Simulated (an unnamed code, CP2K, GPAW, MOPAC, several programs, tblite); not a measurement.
**What each method gives for Ga2AsN (ordering on zincblende)**

Ga2AsN as one 4-atom ordering (P-4m2) on the zincblende lattice, relaxed with r2SCAN in the unnamed code, was computed with several methods. The symmetry is P-4m2 (No. 115, tetragonal); conventional cell a = 3.604 Å, c = 5.064 Å, 16.44 Å³ an atom. N has 4 Ga at 2.06 Å; Ga has 2 N at 2.06 Å and 2 As at 2.36 Å; As has 4 Ga at 2.36 Å. All values are calculated for a non-magnetic cell, which may be hypothetical.

```cif
data_structure
_symmetry_space_group_name_H-M 'P-4m2'
_symmetry_Int_Tables_number 115
_cell_length_a 3.6039
_cell_length_b 3.6039
_cell_length_c 5.0638
_cell_angle_alpha 90.000
_cell_angle_beta 90.000
_cell_angle_gamma 90.000
_cell_volume 65.77
loop_
_atom_site_label
_atom_site_type_symbol
_atom_site_symmetry_multiplicity
_atom_site_Wyckoff_symbol
_atom_site_fract_x
_atom_site_fract_y
_atom_site_fract_z
_atom_site_occupancy
N1 N 1 a 0.00000 0.00000 0.00000 1
Ga1 Ga 2 g 0.00000 0.50000 0.80163 1
As1 As 1 c 0.50000 0.50000 0.50000 1
```

Gaps and times are for a single point on this cell; volume and bulk modulus come from each method's own relaxation or energy curve at fixed shape, which is too stiff where a cell has free coordinates or axes. Times are rough, from shared hosts (Arm Neoverse V2), and each method has its own mesh and cell size. A double dagger marks a value from a curve with shape and coordinates held. A star marks a curve whose lowest point is an end point. PM6 (MOPAC), PM7 (MOPAC), GFN1-xTB (tblite), GFN2-xTB (tblite) treat a cluster of cells at its zone centre, which samples few k points: where these miss a band edge, the gap comes out too large for that reason alone. Gaps from k meshes are read at a limited set of points (mesh, symmetry points, PBE's band edges), so each method's own least gap may be somewhat smaller. xTB and the PM methods were fitted mostly to molecules, and can miss a solid's gap by electronvolts. Minimal bases can be far off for gaps. d marks a direct gap, i an indirect one (no mark: not told apart), a dash a value that wasn't computed or didn't pass its checks.

| method | kind | gap (eV) | own volume (Å³/atom) | bulk modulus (GPa) | atoms computed | processor time |
| --- | --- | --- | --- | --- | --- | --- |
| light PBE (260 eV and a coarse mesh) | light plane-wave | overlap 0.12 | – | – | 4 | 1.6 s |
| GFN1-xTB (tblite) | tight binding | 0 | 18.13*‡ | 77*‡ | 72 | – |
| PM6 (MOPAC) | semi-empirical | 2.11 | – | – | 72 | – |
| PM7 (MOPAC) | semi-empirical | 3.39 | 16.32‡ | 208‡ | 72 | – |
| PBE/SZV (CP2K) | small basis | 0 | 17.88‡ | 96‡ | 4 | – |
| GFN2-xTB (tblite) | tight binding | 0 | 18.11*‡ | 61*‡ | 72 | – |
| PBE | semilocal | overlap 0.11 | 17.09 | 95‡ | 4 | 11 s |
| PBE/single zeta (GPAW) | small basis | 0 | – | – | 4 | – |
| PBE/DZVP (CP2K) | small basis | overlap 0.12 | 17.33‡ | 95‡ | 4 | – |
| r2SCAN | semilocal | overlap 0.05 | 16.44 | 112‡ | 4 | 29 s |

Volumes against r2SCAN's: PBE +3.9 %.

With PBE and r2SCAN the bands overlap or touch, or nearly. Semilocal functionals can close a real gap, so this doesn't show a metal; small gaps of other methods may in turn close between the points read or with spin-orbit coupling, and the solid may be a semimetal.

The runs are scalar-relativistic, without spin-orbit coupling.
